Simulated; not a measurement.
The cell is CsI built on the zincblende prototype; cell and atoms were relaxed with r2SCAN. The symmetry is F-43m (No. 216, cubic); conventional cell a = 8.742 Å, 83.51 Å³ an atom. Around Cs lie 4 I at 3.79 Å; around I lie 4 Cs at 3.79 Å.

3 runs of a plane-wave code on this cell differ in the functional (and in the settings that go with it). Levels are in eV from each run's valence top; v1 is the last filled band, c1 the first empty one.

Run A, mean stress 0.0 GPa (compression positive):
```
point     v4     v3     v2     v1    c1    c2
    Γ  -7.35  -0.13  -0.13  -0.13  5.35  8.17
    X  -7.25  -0.36   0.00   0.00  6.64  7.23
    U  -7.24  -0.28  -0.06  -0.02  6.71  7.30
```

Run B, mean stress 0.0 GPa (compression positive):
```
point     v4     v3     v2     v1    c1    c2
    Γ  -6.92  -0.13  -0.13  -0.13  3.72  6.34
    X  -6.83  -0.34   0.00   0.00  5.00  5.54
    U  -6.83  -0.27  -0.06  -0.02  5.06  5.61
```

Run C, mean stress 0.0 GPa (compression positive):
```
point     v4     v3     v2     v1    c1    c2
    Γ  -7.11  -0.13  -0.13  -0.13  4.29  6.95
    X  -7.02  -0.33   0.00   0.00  5.48  6.07
    U  -7.01  -0.26  -0.06  -0.02  5.55  6.13
```

Q: Match the runs to PBE, r2SCAN, PBE0.

A: A is PBE0, B is PBE, C is r2SCAN. In order of the gap: PBE 3.72, r2SCAN 4.29, PBE0 5.35 eV.

Simulation only: spin-unpolarised, and no claim that this is the phase found in nature.

No spin-orbit coupling is included; it can move band edges with weight on the heavy atoms by tenths of an eV.

The program warns that its thresholds are loose for a hybrid's stress.

The meshes of the hybrids are coarse, so their gaps aren't converged to the digits shown.

For some runs the program warns that the potential is rough where the density is thin, which bears on the empty states there.

Wall time of the runs with 2 atoms in the input: PBE band structure, 4.7 s; r2SCAN relaxation, 5.4 s; r2SCAN single point, 6.2 s; PBE relaxation, 9.1 s; PBE0 single point, 90 s. They ran on 2 threads of Arm Neoverse V2. Launch command: `dft run input.yaml --threads 2 --pin off --max-ram 2211MiB --backend cpu --events-out ev --progress --plain --runs-dir out`. Each time covers all that its run computed. The hosts were shared, and the program was a development build.
